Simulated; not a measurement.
A crystal relaxed with r2SCAN in a plane-wave code has space group P4/mmm (No. 123) and a = 3.583 Å, c = 5.069 Å.

```json
{"atom": "Xx", "site": "1a", "x": "0.0000", "y": "0.0000", "z": "0.0000"}
{"atom": "O", "site": "4i", "x": "0.0000", "y": "0.5000", "z": "0.7498"}
{"atom": "Sn", "site": "1d", "x": "0.5000", "y": "0.5000", "z": "0.5000"}
```

With r2SCAN the valence top lies at M and the conduction bottom at Γ, 1.44 eV higher; the smallest vertical gap, at Γ, is 1.52 eV. HSE06 gives an indirect gap of 2.32 eV, from A to Γ; the least direct gap is 2.43 eV at Γ. The PBE gap is indirect, 0.89 eV (M to Γ), below the direct gap of 0.98 eV at Γ. Meshes: r2SCAN 8×8×6, HSE06 4×4×4, PBE 8×8×6. r2SCAN's ε∞ is 4.9 along x and y, 5.1 along z.

**Question.** Which element is Xx?
A. Ti
B. Zr
C. Hf

**Answer.** C. Xx is Hf: a 6-atom cell of HfSnO4 built on the cubic fluorite structure (relaxed group P4/mmm). Hf has 8 O at 2.19 Å; O has 2 Sn at 2.19 Å and 2 Hf at 2.19 Å; Sn has 8 O at 2.19 Å.

Simulation only: spin-unpolarised, and no claim that this is the phase found in nature.

Spin-orbit coupling is left out, which matters wherever the heavy atoms make up the band edges.

The meshes of the hybrids are coarse, so their gaps aren't converged to the digits shown.

For a response run the program warns that the ground state's bands aren't all converged, so ε∞ carries an extra error.

Timing: 7 timed runs behind this (inputs of 6 atoms) took 5.1 to 74 s of wall time each (median 29 s), on 2 threads of AMD EPYC 7R13 (Zen 3), plus one NVIDIA H100 GPU for 3 of the runs. For example: PBE band structure, 5.1 s on 2 threads; HSE06 single point, 50 s on one NVIDIA H100 GPU, with 2 threads. The times give a sense of scale, and aren't a controlled comparison. The hosts were shared with other jobs. The program was a development build.
